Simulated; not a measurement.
**NiAgO2: two electronic states of one cell**

An SCF can end in more than one state. Here NiAgO2, a distorted cell, is run from each state found earlier: which lies lowest, and what else changes?

Program: an electronic-structure code. Level of theory: DFT, r2SCAN, with U_eff = 6.09 eV on Ni d, plane waves, PAW. These are calculated values, not measurements.

### 1 The structure

Cell: a = 2.984 Å, b = 2.977 Å, c = 6.420 Å, α = 103.12°, β = 90.19°, γ = 120.14°. First neighbours, in Å: Ni1: 6 O at 1.65 to 2.18; Ag2: 2 O at 2.13 to 2.26; O3: 3 Ni at 1.88 to 2.18, 1 Ag at 2.26; O4: 3 Ni at 1.65 to 2.11, 1 Ag at 2.13.

Its coordinates follow in the input file.

The states: A, Ni1 up (collinear spin); B, Ni1 up, O3 up, O4 up (collinear spin). Each run reads its own saved solution as saved_state.

### 2 State A: the run

input.yaml reads:

```yaml
crystal:
  lattice:
    - [2.983662, -0.001736, -0.005536]
    - [-1.493334, 2.575647, 0.006751]
    - [-0.010531, -1.706934, 6.189185]
  atoms:
    - { symbol: Ni, position: [0.512448, 0.943492, 0.515479] }
    - { symbol: Ag, position: [0.964341, 0.956637, 0.983046] }
    - { symbol: O, position: [0.109846, 0.228227, 0.347681] }
    - { symbol: O, position: [0.875846, 0.783599, 0.639196] }
kpoints:
  mp_grid: { grid: [7, 7, 3], shift: [0.0, 0.5, 0.0] }
magnetization:
  spin_polarized: true
scf:
  occupations: { method: methfessel_paxton, width: 0.0169 }
  lower_state_search: "off"
  max_iter: 200
hamiltonian:
  pseudopotentials: { kind: paw }
  xc: r2scan
  hubbard: { projectors: atomic, sites: [{ species: Ni, l: d, u_eff: 6.09 }] }
basis:
  ecutwfc: 500
  fft_grid_basis: typed
output:
  forces: true
  stress: true
  eigenvalues: true
  bader: true
  populations: true
  elf: true
  write_potential: true
  volumetric_format: npy
  dos:
    e_range: [-12, 8]
    de: 0.05
    projected: { site_lists: { Ag: [Ag], Ni: [Ni], O: [O] } }
checkpoint:
  read: saved_state
```

### 4 State B: the run

Changes to input.yaml since step 2:

```diff
@@ -6,3 +6,3 @@
   atoms:
-    - { symbol: Ni, position: [0.512448, 0.943492, 0.515479] }
+    - { symbol: Ni, position: [0.512448, 0.943492, 0.515479], spin: 3.04 }
     - { symbol: Ag, position: [0.964341, 0.956637, 0.983046] }
```

(Steps that only read results are left out.)

What does the calculation give? Wanted: for each run, free energy; largest site moment; size of the net moment; gap; pressure; largest force.

**Answer**, as computed:

```csv
state,free energy (meV/atom),largest site moment (μB),size of the net moment (μB/cell),gap (eV),pressure (GPa),largest force (eV/Å),SCF cycles
A,0.0,1.25,1.00,half-metal,10.3,8.04,11
B,168.2,1.88,3.00,0.25,15.9,7.34,11
```

What this shows: State A lies lowest, 168.2 meV per atom under state B. They differ in kind: A is a half-metal, B is gapped. The atoms are far from rest (forces to 8.0 eV/Å), so order and character hold for this geometry alone. At the same volume their pressures differ by 5.7 GPa, the state with the larger moments having the higher pressure, so it wants the larger volume. Every run converged, so convergence alone does not show that a state is the lowest.

Limits of this run: the k mesh is coarse for a cell without a gap; atoms or cell far from equilibrium; gaps of Fe, Co and Ni magnets can come out low on these datasets.

Of two timed runs behind this (inputs of 4 atoms), the shorter took 89 s of wall time and the longer 94 s, on one thread (processor not recorded). The program was a development build.
